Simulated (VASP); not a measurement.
Set up this calculation in VASP 6.6.1, as the native input.

```yaml
Task: single point
Functional: PBEsol
Potentials_or_basis: VASP PAW PBE potentials, release 64 (Ni, S)
Cutoff: 520 eV
k_mesh: 6 × 6 × 6
Occupations: gaussian, width 0.05 eV
Spin: no spin polarisation
Hubbard_terms: Ni d U = 6 eV
Further_INCAR_settings: ALGO = Fast; EDIFF = 1e-06
```

The structure of NiS2 lies in POSCAR:

```
NiS2
1.0
    1.7117013900      0.9882512600      5.1751179600
   -1.7117013900      0.9882512600      5.1751179600
    0.0000000000     -1.9765025100      5.1751179600
Ni S
1 2
Direct
    0.0000000000      0.0000000000      0.0000000000
    0.2520000000      0.2520000000      0.2520000000
    0.7480000000      0.7480000000      0.7480000000
```

The cell was built by a generator and needn't be a form met in nature.

The input as run:

INCAR

```
SYSTEM = NiS2
  PREC = Accurate
  ENCUT = 520
  EDIFF = 1E-6
  ISMEAR = 0
  SIGMA = 0.05
  LREAL = .False.
  LASPH = .True.
  NELM = 120
  ALGO = Fast
  ISIF = 2
  LWAVE = .False.
  LCHARG = .False.
  LMAXMIX = 4
  LDAU = .True.
  LDAUTYPE = 2
  LDAUL = 2 -1
  LDAUU = 6 0
  LDAUJ = 0 0
  LDAUPRINT = 1
  GGA = PS
```

KPOINTS

```
regular mesh
0
Gamma
  6 6 6
  0 0 0
```

Potentials or basis: VASP PAW PBE potentials, release 64 (Ni, S).

Launch:

```bash
$ cat potpaw_PBE.64/Ni/POTCAR potpaw_PBE.64/S/POTCAR > POTCAR
$ mpirun -np 1 vasp_std > vasp.out
```

Results of the run:

| Quantity | Value |
| --- | --- |
| Pressure | -14.3 GPa |
| Largest force | 1.557 eV/Å |
| Band gap on the k mesh | none (metal or under the smearing width) |

Caveat: the PAW data sets were made with another functional, which shifts forces and pressure a little; the run has no spin polarisation; U without spin polarisation on a metal has little footing.

Wall time 43 s on 1 thread of Intel(R) Xeon(R) Platinum 8488C (Sapphire Rapids), on a shared host, peak memory 0.25 GiB.
